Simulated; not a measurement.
# Zone-centre phonons of MgTe at 1.4 GPa: input and output

Method: DFT PBEsol, scalar-relativistic, plane waves, PAW.

Launched with:
```bash
dft run input.yaml --threads 1 --pin off --max-ram 1228MiB --backend cpu --events-out ev --progress --plain --runs-dir out
```

Input (bare energies are in eV):
```yaml
crystal:
  lattice:
    - [3.6353, 0.0, 0.0]
    - [0.0, 3.6353, 0.0]
    - [0.0, 0.0, 3.6353]
  atoms:
    - { symbol: Mg, position: [0.0, 0.0, 0.0] }
    - { symbol: Te, position: [0.5, 0.5, 0.5] }
basis:
  ecutwfc: 420
kpoints:
  mp_grid: { grid: [12, 12, 12] }
hamiltonian:
  xc: pbesol
scf:
  occupations: { method: fermi_dirac, width: 0.15 }
output:
  eigenvalues: true
phonons:
  method: dfpt
  eigenvectors: true
```

The end of the output:
```
--- Phonons (Γ-DFPT): 2 representative perturbations + reference, on 196 of 1728 k-points (Σ response iterations 6) ---
  k mesh reduced under 8 symmetry operations, with k and −k counted as one. Each operation leaves every solved perturbation unchanged. A smaller set is not used because it would not reduce the number of displacements ...
  ASR residual: 1.254e-4 → 0.000e0 eV/Å²; symmetrization residual: 1.607e-6 eV/Å²
  ASR residual per site (eV/Å²): 1.11e-4 1.25e-4
  Γ frequencies (cm⁻¹): 0.00 0.00 0.00 99.70 99.70 99.70
  non-analytic LO–TO correction: not included (Born effective charges unavailable; polar crystals: no LO–TO splitting at Γ)
```

The run took 82 s on 1 thread of Arm Neoverse N1 (shared host), peak memory 0.68 GiB.

The cell is the ideal cubic caesium chloride prototype; this isn't the usual structure of the compound. In a metal, frequencies and elastic constants depend on the k mesh and the smearing, soft modes and shear constants most.